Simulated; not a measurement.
The calculation used DFT PBE, scalar-relativistic, plane waves, PAW. All cells share a 420 eV cutoff and Γ-centred k meshes spaced at most about 0.3 Å⁻¹ (about 0.25 or finer for metals, 2π included). Collinear spin in cells that started with moments and kept them past the coarse steps, no spin elsewhere.

These are static total energies at zero pressure.

Two relaxed structures of Al₃VF:

1. (no spin)

```
Al V F
1.0
     5.15637    0.00000    0.00000
     0.00000    5.15637    0.00000
     0.00000    0.00000    3.38637
Al V F
3 1 1
Direct
  0.00000 0.50000 0.50000
  0.50000 0.00000 0.50000
  0.50000 0.50000 0.50000
  0.00000 0.00000 0.00000
  0.50000 0.50000 0.00000
```

2. (site moments Al 0.1 (×3); V 2.4; F 0.2 μB)

```
Al V F
1.0
     4.96921    0.00000    0.00000
     0.00000    4.96921    0.00000
     0.00000    0.00000    4.96921
Al V F
3 1 1
Direct
  0.50000 0.00000 0.00000
  0.00000 0.50000 0.00000
  0.00000 0.00000 0.50000
  0.00000 0.00000 0.00000
  0.50000 0.50000 0.50000
```

Problem. Which would you expect to be lower, and how large is the difference?

Solution. Cell 1 is lower, by 291 meV/atom. Cell 1 has space group P4/mmm (No. 123), 18.0 Å³/atom and no gap on its mesh; cell 2 has the antiperovskite type, space group Pm-3m (No. 221), 24.5 Å³/atom and no gap. Counting Al or V atoms around F (for each partner element, those within 1.25 times its shortest distance or 1.15 times the sum of covalent radii, where it is the nearest in units of that sum or under 1.3; the shortest distance is added where it is long for a bond), cell 1 has F 2 and cell 2 has F 12 from 3.5 Å. Their magnetic states differ too. The denser one is the lower, and pressure would at first widen the difference. Even the lower one lies +0.13 eV/atom against the reference forms of the elements (uncorrected), a margin that errors in the energy of the gaseous reference can exceed. In cell 1, Al on a site of symmetry mmm has 2 Al at 2.58 Å, 4 F at 3.08 Å and 4 V at 3.08 Å; V is surrounded by 8 Al at 3.08 Å, 2 V at 3.39 Å and 4 F at 3.65 Å; F is surrounded by 2 Al at 1.69 Å, 8 Al at 3.08 Å, 2 F at 3.39 Å and 4 V at 3.65 Å; 1 more site not described. In cell 2, around Al lie 2 V at 2.48 Å, 4 F at 3.51 Å and 8 Al at 3.51 Å; around V lie 6 Al at 2.48 Å; F is surrounded by 12 Al at 3.51 Å (long contacts). Both come from invented guesses. A third cell relaxed alike, in Immm, lies 0.40 eV/atom below the lower of the two.

No Hubbard U is applied to the 3d shell of V. The magnetic state reached may not be the lowest. Trial moments died out on the coarse mesh in P4/mmm; another magnetic start might hold. Cells relaxed within their symmetry can be saddle points. Some structure types and database cells were kept out of the candidates from the start, so a known form may be missing.

Wall times with 5 atoms in the input, where recorded: PBE single point, 24 s; PBE cell relaxation (3 runs), 35 s to 5.4 min each. They ran on one thread of Arm Neoverse V2. Launch command: `dft run input.yaml --threads 1 --pin off --max-ram 2560MiB --backend cpu --events-out ev --progress --plain --runs-dir out`. This isn't a like-for-like benchmark. The hosts were shared with other jobs. The program was a development build.
